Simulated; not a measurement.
# Structure search: one Sn2GeO2 candidate

All numbers below come from an electronic-structure code, DFT PBE, scalar-relativistic, plane waves, PAW. Cutoff 420 eV, Gaussian smearing, Γ-centred meshes. Cell and atoms relax first on a coarse mesh, the cell is then made exact in the group found at 0.06 to 0.08 Å, and last on a converged mesh; the steps can't lower the symmetry of their start. No spin polarisation.

Recipe of this trial structure of Sn2GeO2: species swapped into a database cell of Ce2SeO2 (P-3m1, No. 164), with Sn on the Ce sites and Ge on the Se sites. Lengths were set from tabulated atomic sizes, so they are only a guess.

```yaml
crystal:
  lattice:
    - [3.84001, 0.00000, 0.00000]
    - [-1.92000, 3.32555, 0.00000]
    - [0.00000, 0.00000, 6.78043]
  atoms:
    - { symbol: Sn, position: [0.33333, 0.66667, 0.21076] }
    - { symbol: Sn, position: [0.66667, 0.33333, 0.78924] }
    - { symbol: Ge, position: [0.00000, 0.00000, 0.50000] }
    - { symbol: O, position: [0.33333, 0.66667, 0.87513] }
    - { symbol: O, position: [0.66667, 0.33333, 0.12487] }
```

The zero of energy is the elements' standard structures at the same level (O₂ as a molecule); no fitted shifts are applied. The references include grey tin.

Question: Where does the relaxation end?

Answer: The symmetry stays P-3m1 (No. 164). The volume per atom grows by 1.0 %, from 17.3 to 17.5 Å³. The shortest distance goes from 2.28 Å (Sn–O) to 2.15 Å (Sn–O). Conventional cell: a = 3.873 Å, c = 6.734 Å. Sn is surrounded by 1 O at 2.15 Å, 3 O at 2.34 Å and 3 Ge at 2.97 Å; Ge is surrounded by 6 Sn at 2.97 Å; O is surrounded by 1 Sn at 2.15 Å, 3 Sn at 2.34 Å and 3 O at 2.67 Å.

```
Sn Ge O
1.0
     3.87262    0.00000    0.00000
    -1.93631    3.35379    0.00000
     0.00000    0.00000    6.73436
Sn Ge O
2 1 2
Cartesian
  0.0000 2.2359 1.4148
  1.9363 1.1179 5.3196
  0.0000 0.0000 3.3672
  0.0000 2.2359 6.0027
  1.9363 1.1179 0.7317
```

Question: Give its energy and gap.

Answer:

| Item | Value |
| --- | --- |
| Formation energy | −0.64 eV/atom |
| Gap on the 12×12×6 mesh of the 5-atom cell | 0 eV (a metal) |

The last run used Gaussian smearing of 0.10 eV. Symmetry constrained the relaxation, so the result can be a saddle point. Another cell of the same search, in I4/mmm, lies 85 meV/atom lower, so this cell isn't the stable form at this level.

Run times: 4 of the runs behind this (PBE cell relaxation; inputs of 5 atoms) took 17 s to 3.1 min of wall time each, on one thread of Intel Xeon at 2.7 GHz. Launch command: `dft run input.yaml --threads 1 --pin off --max-ram 2560MiB --backend cpu --events-out ev --progress --plain --runs-dir out`. The hosts were shared, and the program was a development build.
